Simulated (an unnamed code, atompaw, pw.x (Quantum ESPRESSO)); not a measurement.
**Equation-of-state test of one PAW (atompaw) potential (tungsten)**

- Element: tungsten (W)
- Generator: atompaw 4.2.0.5
- Type: PAW
- Functional: PBEsol
- Relativity: scalar-relativistic
- Frozen core: [Kr] 4d10 4f14 5s2
- Valence charge: 12
- Reference configuration: 5p6 5d4 6s1 6p1
- Partial waves: 6s (bound): rc 2.50 bohr; 6s channel at -0.05 Ry: rc 2.50 bohr; 5p (bound): rc 1.55 bohr; 6p (bound): rc 2.50 bohr; 5d (bound): rc 2.50 bohr; 5d channel at 0.45 Ry: rc 1.65 bohr
- Local potential: bessel scheme, radius 2.25 bohr
- Core correction: smooth core density matched at 1.95 bohr
- Augmentation charge: sinc compensation charge, radius 2.25 bohr; PAW radius 2.50 bohr; waves and projectors: custom rrkj gramschmidtortho

Crystal test: bcc W in pw.x 7.5, no spin, 15³ k-points, Fermi–Dirac smearing 0.01 Ry, cutoffs 75/750 Ry. The reference is all-electron LAPW (unnamed code) with the same functional, mesh and smearing; V0 and B0 come from Birch–Murnaghan fits to the pressures at five volumes. Errors are pseudo minus all-electron; Δ is the rms difference of the E(V) curves that follow from these fits, minima aligned, over ±6 % about the mean V0. Mesh and smearing are coarse, so the numbers serve the comparison and aren't converged zero-temperature values; the lattice is a test structure that the element need not adopt.

All-electron: a0 = 3.155 Å (V0 = 15.70 Å³/atom), B0 = 321.1 GPa.

Problem. How far does the potential miss the all-electron equation of state?

Solution. mean pressure error (GPa): +2.18; a0 (Å): 3.161; a0 error (%): +0.21; B0 error (%): +1.2; Δ (meV/atom): 7.3.

```json
{"V (Å³/atom)": "14.903", "P all-electron (GPa)": "18.56", "P pseudo (GPa)": "21.43"}
{"V (Å³/atom)": "15.295", "P all-electron (GPa)": "8.81", "P pseudo (GPa)": "11.27"}
{"V (Å³/atom)": "15.687", "P all-electron (GPa)": "0.22", "P pseudo (GPa)": "2.34"}
{"V (Å³/atom)": "16.079", "P all-electron (GPa)": "-7.35", "P pseudo (GPa)": "-5.51"}
{"V (Å³/atom)": "16.471", "P all-electron (GPa)": "-14.00", "P pseudo (GPa)": "-12.42"}
```

Problem. At the middle volume, how do free energy and pressure move when the wave cutoff is lowered (ecutrho held at 750 Ry)?

Solution.

| cutoff (Ry) | shift of F (meV/atom) | shift of P (GPa) |
| --- | --- | --- |
| 34 | +56.9 | -2.96 |
| 45 | +32.3 | -0.51 |
| 60 | +3.5 | -0.34 |

The run at the middle volume (120 k-points, 8 iterations) took about 30 s on one core of a shared host (Intel(R) Xeon(R) Platinum 8375C CPU @ 2.90GHz, 128 threads, 992 GiB, load 46).
